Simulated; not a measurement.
# MnO2: single run

Input:

```yaml
crystal:
  lattice:
    - [4.46074113, 0.0, 0.0]
    - [0.0, 4.46074113, 0.0]
    - [0.0, 0.0, 2.93227566]
  atoms:
    - { symbol: Mn, position: [0.0, 0.0, 0.0], spin: 3.3 }
    - { symbol: Mn, position: [0.5, 0.5, 0.5], spin: 3.3 }
    - { symbol: O, position: [0.304, 0.304, 0.0], spin: -0.4 }
    - { symbol: O, position: [0.696, 0.696, 0.0], spin: -0.4 }
    - { symbol: O, position: [0.804, 0.196, 0.5], spin: -0.4 }
    - { symbol: O, position: [0.196, 0.804, 0.5], spin: -0.4 }
kpoints:
  mp_grid: { grid: [4, 4, 6], shift: [0.5, 0.5, 0.5] }
magnetization:
  spin_polarized: true
scf:
  occupations: { method: gaussian, width: 0.0571 }
hamiltonian:
  pseudopotentials: { kind: paw }
  xc: r2scan
  hubbard:
    projectors: all-electron-ortho-atomic
    sites: [{ species: Mn, l: d, u_eff: 6.76 }]
basis:
  ecutwfc: 500
output:
  forces: true
  stress: true
  eigenvalues: true
```

The command:

```bash
dft run input.yaml --threads 1 --pin off --max-ram 2560MiB --backend cpu --events-out ev --progress --plain --runs-dir out
```

Origin of the cell: a known structure type with other elements, at an estimated volume, so it need not be a known compound.

Output (shortened):

```
SCF iter   1: F=—  HF=-10073.962231 eV  Δρ=1.46e-1  dr2=1.16e1  dr2_τ=7.47e-2  dr2_m=3.01e0  M=6.000 μB ∫|m|=9.643 μB
SCF iter   2: F=—  HF=-10072.100987 eV  Δρ=3.12e-2  dr2=1.15e0  dr2_τ=4.21e-2  dr2_m=6.34e-2  M=6.000 μB ∫|m|=9.674 μB  defer=60  κ⁻¹=1.0e0(r=1)
SCF iter   3: F=—  HF=-10073.887367 eV  Δρ=2.14e-2  dr2=5.14e-1  dr2_τ=7.11e-3  dr2_m=1.40e-2  M=6.000 μB ∫|m|=9.606 μB  defer=64  κ⁻¹=6.7e-3(r=2)
SCF iter   4: F=—  HF=-10075.052081 eV  Δρ=7.24e-3  dr2=4.90e-2  dr2_τ=2.57e-3  dr2_m=2.24e-3  M=6.000 μB ∫|m|=9.572 μB  defer=64
SCF iter   5: F=—  HF=-10075.455059 eV  Δρ=7.27e-3  dr2=4.90e-2  dr2_τ=8.21e-4  dr2_m=1.66e-3  M=6.000 μB ∫|m|=9.519 μB  defer=64  κ⁻¹=1.0e0(r=1)
SCF iter   6: F=—  HF=-10075.723517 eV  Δρ=5.21e-3  dr2=4.13e-2  dr2_τ=5.62e-4  dr2_m=1.06e-4  M=6.000 μB ∫|m|=9.473 μB  defer=64  κ⁻¹=1.9e-1(r=2)
SCF iter   7: F=—  HF=-10075.885878 eV  Δρ=2.29e-3  dr2=4.84e-3  dr2_τ=1.02e-4  dr2_m=4.37e-4  M=6.000 μB ∫|m|=9.395 μB  defer=66  κ⁻¹=3.4e-2(r=3)
SCF iter   8: F=—  HF=-10075.887866 eV  Δρ=1.28e-3  dr2=1.70e-3  dr2_τ=4.66e-5  dr2_m=5.30e-5  M=6.000 μB ∫|m|=9.369 μB  defer=65  κ⁻¹=4.5e-3(r=4)
SCF iter   9: F=—  HF=-10075.890562 eV  Δρ=5.34e-4  dr2=1.86e-4  dr2_τ=9.21e-6  dr2_m=2.02e-5  M=6.000 μB ∫|m|=9.334 μB  defer=65  κ⁻¹=1.4e-3(r=5)
SCF iter  10: F=—  HF=-10075.891231 eV  Δρ=2.04e-4  dr2=5.48e-5  dr2_τ=7.87e-7  dr2_m=1.49e-6  M=6.000 μB ∫|m|=9.310 μB  defer=65  κ⁻¹=1.7e-4(r=6)
SCF iter  11: F=—  HF=-10075.891260 eV  Δρ=9.43e-5  dr2=1.13e-5  dr2_τ=2.00e-7  dr2_m=7.41e-8  M=6.000 μB ∫|m|=9.307 μB  defer=65  κ⁻¹=2.2e-5(r=7)
SCF iter  12: F=—  HF=-10075.891291 eV  Δρ=6.49e-5  dr2=1.99e-6  dr2_τ=8.77e-8  dr2_m=6.71e-7  M=6.000 μB ∫|m|=9.304 μB  defer=65  κ⁻¹=1.1e-5(r=8)
SCF iter  13: F=—  HF=-10075.891308 eV  Δρ=6.49e-5  dr2=2.06e-6  dr2_τ=4.47e-8  dr2_m=4.34e-7  M=6.000 μB ∫|m|=9.299 μB  defer=65  κ⁻¹=7.5e-6(r=8)
SCF iter  14: F=—  HF=-10075.891309 eV  Δρ=3.27e-5  dr2=8.05e-7  dr2_τ=1.36e-8  dr2_m=5.04e-8  M=6.000 μB ∫|m|=9.298 μB  defer=65  κ⁻¹=1.5e-6(r=8)
SCF iter  15: F=—  HF=-10075.891311 eV  Δρ=1.45e-5  dr2=1.80e-7  dr2_τ=2.21e-9  dr2_m=1.81e-8  M=6.000 μB ∫|m|=9.297 μB  defer=65  κ⁻¹=8.3e-6(r=8)
SCF iter  16: F=-10075.891312 eV  HF=-10075.891312 eV  Δρ=4.83e-6  dr2=3.19e-8  dr2_τ=7.98e-10  dr2_m=3.74e-10  M=6.000 μB ∫|m|=9.296 μB
SCF 1 converged in 16 iterations: F = -10075.891312 eV  dr2 = 3.19e-8
this state was not tested for a lower state beside it, because the mixer in use, unlike msr1, does not test its closes by its own steps (another_mixer; see scf.mixing.algorithm and scf.lower_state_search)
SCF converged after 16 iterations
Magnetization: 6.0000 μB (30.0000 up, 24.0000 down)
Absolute magnetization: 9.2964 μB (∫|ρ↑−ρ↓|, with the PAW one-centre terms)
Spin contamination: 1.1254 ħ² per cell (⟨S²⟩ above its minimum at these occupations)
Per-site moments (μB) at R_I (Å): [(3.312752, 0.791078), (3.312752, 0.791078), (-0.389728, 0.791078), (-0.389728, 0.791078), (-0.389728, 0.791078), (-0.389728, 0.791078)]
Free energy (F): -10075.891312 eV
Harris-Foulkes:  -10075.891312 eV  (|F-HF|=5.90e-8)
Internal energy: -10075.886619 eV  (E = F + TS)
E sigma→0 (E₀):  -10075.888965 eV
Entropy (-TS):   -0.004693 eV (-0.782 meV/atom)
Fermi energy:    9.189277 eV
--- Per-component energies (eV) ---
  E_band       = -700.600877
  E_kinetic    = 1297.487805
  E_local      = -5573.345019  (includes V_loc(G=0)·N_el)
  E_nonlocal   = 674.550928
  E_hartree    = 2187.451137
  E_xc         = -510.582730
  E_vxc        = -741.403509  (∫ρ·V_xc dr)
  E_hubbard    = 6.252962  (on-site DFT+U / exact-exchange correction)
  E_vhub       = -20.430807  (the Hubbard potential's part of the band-sum identity)
  E_paw        = -3253.578010  (= ΣΔE_a)
  E_vpaw       = -761.017265  (= ΣTr[D̂ρ^β])
  E_aug_tail   = 0.004196  (compensation charges beyond the density's cutoff)
  E_vtau       = 48.644625  (kinetic-family band-sum trace: ∫τ·v_τ [+ j·A + Jᵃ·Aᵃ] dr)
  E_ewald      = -4903.434039
  E_core_change = -0.693850  (= ΣΔE_core)
  E_smearing   = -0.004693  (= −TS)
  Σ components = -10075.891312   (vs F -10075.891312, Δ=0.00e0)
--- Forces (eV/Å), atoms counted from 1 ---
  atom   1  Mn     0.000000    -0.000000     0.000000
  atom   2  Mn     0.000000     0.000000     0.000000
  atom   3  O      0.009271     0.009271     0.000000
  atom   4  O     -0.009271    -0.009271     0.000000
  atom   5  O      0.009271    -0.009271     0.000000
  atom   6  O     -0.009271     0.009271     0.000000
  max |Σ_I F_I| component: 5.20e-18 eV/Å
--- Stress (GPa, compression-positive) ---
        7.048563       0.000000       0.000000
        0.000000       7.048563       0.000000
        0.000000       0.000000      15.012874
  P = ⅓ Tr σ = 9.7033 GPa (97.033 kbar)
Occupation matrices written to <dir>
```

Caveats: one start, so the magnetic state may not be the lowest; the k mesh is coarse if the cell is a metal.

Time: 17 s of wall time on 1 CPU thread(s) of a shared host, from the program's own first density.
